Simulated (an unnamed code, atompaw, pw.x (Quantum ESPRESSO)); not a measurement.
# From atom to crystal: PAW (atompaw) potential for platinum

platinum, PAW, made with atompaw 4.2.0.5 (PBE, scalar-relativistic). Core [Xe] 4f14, reference 5d9 6s1 6p0. Waves: 6s (bound): rc 2.45 bohr; 6s channel at 0.5 Ry: rc 2.45 bohr; 6p (bound, empty): rc 3.00 bohr; 6p channel at 1.65 Ry: rc 3.00 bohr; 5d (bound): rc 1.50 bohr; 5d channel at 1.35 Ry: rc 1.50 bohr. Local part: bessel scheme, radius 2.10 bohr. Core correction: smooth core density matched at 2.25 bohr. Augmentation charge: sinc compensation charge, radius 2.45 bohr; PAW radius 3.00 bohr; waves and projectors: custom rrkj gramschmidtortho.

Atomic tests: cutoffs needed: 45 Ry and 80 Ry (the cutoffs (Ry, on a coarse ladder) from which the occupation-weighted sum of valence levels, in a spherical-Bessel basis at the reference potential, stays within 10 and 1 mRy of its value at 400 Ry); ghost test: no extra level below or beside the all-electron valence levels (s, p, d, f tested) (spherical-Bessel basis up to 400 Ry, 20 bohr box); lowest eigenvalue of the overlap operator: 0.40 (s channel).

Crystal test: fcc Pt in pw.x 7.5, no spin, 14³ k-points, Fermi–Dirac smearing 0.01 Ry, cutoffs 100/900 Ry. The reference is all-electron LAPW (unnamed code) with the same functional, mesh and smearing; V0 and B0 come from Birch–Murnaghan fits to the pressures at five volumes. Errors are pseudo minus all-electron; Δ is the rms difference of the E(V) curves that follow from these fits, minima aligned, over ±6 % about the mean V0. Mesh and smearing are coarse, so the numbers serve the comparison and aren't converged zero-temperature values; the lattice is a test structure that the element need not adopt.

| V (Å³/atom) | P all-electron (GPa) | P pseudo (GPa) |
| --- | --- | --- |
| 14.858 | 15.18 | 18.34 |
| 15.249 | 7.27 | 9.98 |
| 15.640 | 0.53 | 2.87 |
| 16.031 | -5.20 | -3.17 |
| 16.422 | -10.06 | -8.29 |

All-electron: a0 = 3.973 Å (V0 = 15.67 Å³/atom), B0 = 245.3 GPa.

Pseudopotential: mean pressure error (GPa): +2.40; a0 (Å): 3.985; a0 error (%): +0.31; B0 error (%): +0.2; Δ (meV/atom): 7.9. The largest radius (3.00 bohr) exceeds half the bond length (2.65 bohr), so the spheres overlap, which is one possible source of error among others.

Task: At the middle volume, how do free energy and pressure move when the wave cutoff is lowered (ecutrho held at 900 Ry)?

Result:

| cutoff (Ry) | shift of F (meV/atom) | shift of P (GPa) |
| --- | --- | --- |
| 45 | +94.3 | -6.99 |
| 60 | +36.5 | -0.50 |
| 80 | +3.2 | -0.35 |

The run at the middle volume (104 k-points, 7 iterations) took about 17 s on one core of a shared host (Intel(R) Xeon(R) 6975P-C, 192 threads, 378 GiB, load 22).
